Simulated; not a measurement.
input.yaml

```yaml
crystal:
  lattice:
    - [2.7376397081, 0.0, 0.0]
    - [0.0, 2.7376397081, 0.0]
    - [0.0, 0.0, 2.7376397081]
  atoms:
    - { symbol: Pd, position: [0.0, 0.0, 0.0] }
hamiltonian:
  xc: revpbe
  pseudopotentials:
    kind: paw
    paw:
      Pd: "pseudopotentials/Pd.paw"
basis:
  ecutwfc: 420
  fft_grid_basis: typed
kpoints:
  mp_grid: { grid: [13, 13, 13], shift: [0, 0, 0] }
magnetization:
  spin_polarized: false
scf:
  occupations: { method: fermi_dirac, width: 0.1 }
  lower_state_search: "off"
output:
  stress: true
```

and its output:

```
Engine: dft, aarch64-unknown-linux-gnu
Pseudopotentials: kind: paw
Pseudopotential: Pd, paw, valence charge 18, recommended cutoff 420 eV (normal) 
Functional definition: revPBE
  parameter kappa = 1.245
  parameter beta = 0.06672455060314922
  exchange = pbe_x(kappa = kappa, mu = beta*pi^2/3)
  correlation = pbe_c(beta = beta)
Crystal: 1 atoms, lattice volume = 20.518 Å³
Basis set: ecut = 420 eV, 389 PW (Γ)
Bands: 13, of which v1, the nominal top of the filled ones, is band 9 counted from 1 (8 counted from 0)
Symmetry: 48 space group operations
Space group: Pm-3m (ITA 221), of the structure as read, at distance tolerance 2.7e-5 Å
k-points: 84 of 2197
Non-local potential: Pd, projectors of the file, l = 0: 2, l = 1: 2, l = 2: 2, l = 3: 1
PAW form: soft (Blöchl's): semilocal exchange-correlation on the pseudo side does not see the compensation charge
PAW frozen core: Pd, regenerated for the run's functional, and the local potential with it (the file was generated under x = pbe(κ = 0.804, μ = 0.2195149727645171), c = pbe(β = 0.06672455060314922))
PAW one-centre angular grid: Pd, 590 points (default); XC on 64 Gauss nodes
Initial density: superposition of atomic densities (neutral atoms: chi_scale 0, normalization atom), corrected by the library's trained network
Initial wavefunctions: pseudopotential atomic-orbital guess
Functional: x = revpbe(κ = 1.245, μ = 0.2195149727645171), c = pbe(β = 0.06672455060314922)
SCF iter   1: F=—  HF=-6977.821566 eV  |F-HF|=—  |Δ(HF+E_count)|=         —  Δρ=8.10e-3  dr2=8.17e-3  ethr=1.77e-3  ⟨swp⟩=5.0  Hψ=6218  notcnv=0
SCF iter   2: F=—  HF=-6977.820347 eV  |F-HF|=—  |Δ(HF+E_count)|=   1.22e-3  Δρ=4.24e-3  dr2=2.42e-3  ethr=4.54e-5  ⟨swp⟩=1.0  Hψ=1764  notcnv=0
SCF iter   3: F=—  HF=-6977.819923 eV  |F-HF|=—  |Δ(HF+E_count)|=   4.24e-4  Δρ=4.28e-4  dr2=4.58e-5  ethr=1.34e-5  ⟨swp⟩=1.9  Hψ=1450  notcnv=0
SCF iter   4: F=—  HF=-6977.819917 eV  |F-HF|=—  |Δ(HF+E_count)|=   6.02e-6  Δρ=9.33e-5  dr2=9.60e-7  ethr=2.54e-7  ⟨swp⟩=2.2  Hψ=1510  notcnv=0
iter 5 did not close the SCF: its close was put off for the readings that it lacked (scf_convergence_deferred on its scf_iter line)
SCF iter   5: F=-6977.819917 eV  HF=-6977.819917 eV  |F-HF|=3.46e-9  |Δ(HF+E_count)|=   5.63e-8  Δρ=8.62e-6  dr2=5.67e-9  ethr=5.34e-9  ⟨swp⟩=2.5  Hψ=1781  notcnv=0
SCF iter   6: F=-6977.819917 eV  HF=-6977.819917 eV  |F-HF|=0.00e0  |Δ(HF+E_count)|=   5.25e-9  Δρ=6.79e-7  dr2=5.09e-11  ethr=3.15e-11  ⟨swp⟩=1.8  Hψ=3406  notcnv=0
SCF 1 converged in 6 iterations: F = -6977.819917 eV  dr2 = 5.09e-11
SCF converged after 6 iterations
Free energy (F): -6977.819917 eV
Harris-Foulkes:  -6977.819917 eV  (|F-HF|=0.00e0)
Internal energy: -6977.769031 eV  (E = F + TS)
E sigma→0 (E₀):  -6977.794474 eV
Entropy (-TS):   -0.050886 eV (-50.886 meV/atom)
Fermi energy:    12.729208 eV
--- Per-component energies (eV) ---
  E_band       = -252.351949
  E_kinetic    = 512.304742
  E_local      = -2289.961950  (includes V_loc(G=0)·N_el)
  E_nonlocal   = 217.640914
  E_hartree    = 923.511763
  E_xc         = -167.080096
  E_vxc        = -209.054713  (∫ρ·V_xc dr)
  E_paw        = -3756.445516  (= ΣΔE_a)
  E_vpaw       = -330.304813  (= ΣTr[D̂ρ^β])
  E_aug_tail   = 0.000219  (compensation charges beyond the density's cutoff)
  E_ewald      = -2417.660946
  E_core_change = -0.078162  (= ΣΔE_core)
  E_smearing   = -0.050886  (= −TS)
  E_closure    = 0.000000  (closes the sum)
  Σ components = -6977.819917   (vs F -6977.819917, Δ=0.00e0)
--- Stress (GPa, compression-positive) ---
       -9.043608      -0.000000       0.000000
        0.000000      -9.043608       0.000000
        0.000000       0.000000      -9.043608
  P = ⅓ Tr σ = -9.0436 GPa (-90.436 kbar)
```

The revPBE equation of state behind this needed 1.5 s on 2 threads (processor not recorded). The program was a development build.
